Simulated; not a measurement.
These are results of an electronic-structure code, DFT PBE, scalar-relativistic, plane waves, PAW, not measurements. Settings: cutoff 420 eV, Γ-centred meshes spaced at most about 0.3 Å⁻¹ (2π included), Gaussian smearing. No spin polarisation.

All energies are static (0 K, no zero-point motion). Both are relaxed sheets, periodic along a and b.

Two forms of MgH2 were relaxed alike.

1.

```
Mg H
1.0
     3.22548    0.00000    0.00000
     0.00000    3.22548    0.00000
     0.00000    0.00000   27.78508
Mg H
1 2
Cartesian
  0.0000 0.0000 8.0000
  0.0000 1.6127 8.9059
  1.6127 0.0000 7.0941
```

2.

```
Mg H
1.0
     8.21250   -3.03728    0.00000
    -4.64218    7.42431    0.00000
     0.00000    0.00000   23.80000
Mg H
2 4
Direct
  0.00000 0.00000 0.29412
  0.50000 0.50000 0.29412
  0.17425 0.32575 0.29412
  0.82575 0.67425 0.29412
  0.67425 0.82575 0.29412
  0.32575 0.17425 0.29412
```

**Question.** Which is lower in energy, and by how much?

**Answer.** Cell 1 is lower, by 233 meV/atom. Cell 1 has layer group p-4m2 (No. 59), 3.5 Å²/atom and a gap of 4.77 eV on its mesh; cell 2 has layer group pmmm (No. 37), 7.8 Å²/atom and a gap of 2.34 eV. In cell 1, Mg at height 0.91 Å has 4 H at 1.85 Å; H at height 1.81 Å has 2 Mg at 1.85 Å. In cell 2, Mg at height 0.00 Å has 4 H at 1.89 Å; H at height 0.00 Å has 2 Mg at 1.89 Å. Both come from invented guesses. Shaken at random and relaxed again, cell 1 came back. Checks on cell 1: phonons real on a 2×2×1 q mesh, imaginary between its points (to 26i cm⁻¹, which can come from the interpolation).

No dispersion correction is applied, so the spacing and binding between layers, chains or molecules are poorly described (pmmm), and this can change margins and order among such cells. Kohn–Sham gaps at this level usually fall short of measured ones. With hydrogen, zero-point motion can shift such differences by 10 meV/atom or more. Cells without such a test can be saddle points.
